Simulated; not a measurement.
These are results of DFT PBE, scalar-relativistic, plane waves, PAW, not measurements. All cells share a 420 eV cutoff and Γ-centred k meshes spaced at most about 0.3 Å⁻¹ (about 0.25 or finer for metals, 2π included). Collinear spin in cells that started with moments and kept them past the coarse steps, no spin elsewhere.

Each of these unrelaxed guesses is relaxed in cell and atoms within its symmetry. A guess keeps its type if space group and coordination stay and the shape of the cell changes little (axis ratios within about 15 %, angles within 6°); the volume may change.

1. ScInS3

```
Sc In S
1.0
     4.35546    0.00000    0.00000
     0.00000    4.35546    0.00000
     0.00000    0.00000    5.86796
Sc In S
1 1 3
Direct
  0.50000 0.50000 0.72178
  0.00000 0.00000 0.01082
  0.50000 0.00000 0.23775
  0.00000 0.50000 0.23775
  0.00000 0.00000 0.59229
```

2. Mg2ZnTe3

```
Mg Zn Te
1.0
    -2.07836    2.07836    8.81774
     2.07836   -2.07836    8.81774
     2.07836    2.07836   -8.81774
Mg Zn Te
2 1 3
Direct
  0.83333 0.83333 0.00000
  0.16667 0.16667 0.00000
  0.50000 0.50000 0.00000
  0.00000 0.00000 0.00000
  0.66667 0.66667 0.00000
  0.33333 0.33333 0.00000
```

3. FePt5 (collinear spin from parallel moments)

```
Fe Pt
1.0
     2.78693    0.00000    0.00000
     0.00000    2.78693    0.00000
     0.00000    0.00000   11.82396
Fe Pt
1 5
Cartesian
  0.0000 0.0000 0.0000
  1.3935 1.3935 1.9707
  0.0000 0.0000 3.9413
  1.3935 1.3935 5.9120
  0.0000 0.0000 7.8826
  1.3935 1.3935 9.8533
```

Question: Which keep their type?

Answer: Guesses 2 and 3 keep their type.

```
guess  kept  start group  end group  V start (Å³/atom)  V end  b/a and c/a, end over start  nearest neighbours start  nearest neighbours end
    1    no         P4mm       P4mm               22.3   25.7                   1.00, 1.04        In 5, S 1/2, Sc 12       In 5, S 1/4, Sc 4
    2   yes       I4/mmm     I4/mmm               25.4   25.9                   1.00, 1.01          Mg 6, Te 6, Zn 6        Mg 6, Te 6, Zn 6
    3   yes       P4/mmm     P4/mmm               15.3   15.1                   1.00, 1.01              Fe 12, Pt 12            Fe 12, Pt 12
```

Neighbours count within 15 % of an atom's shortest distance; end groups are read at 0.02 Å (0.05 Å in metals).

Spin–orbit coupling, which can matter for Pt and Te, is left out. The magnetic state reached may not be the lowest. Cells relaxed within their symmetry can be saddle points.

In counts of neighbours, a slash parts the counts of unlike sites.

Timing: 3 of the runs behind this (PBE cell relaxation; inputs of 5 to 6 atoms) took 2.9 to 16 min of wall time each, on one thread of Intel Xeon at 2.5 GHz (Skylake/Cascade Lake). Launch command: `dft run input.yaml --threads 1 --pin off --max-ram 2560MiB --backend cpu --events-out ev --progress --plain --runs-dir out`. The hosts were shared, and the program was a development build.
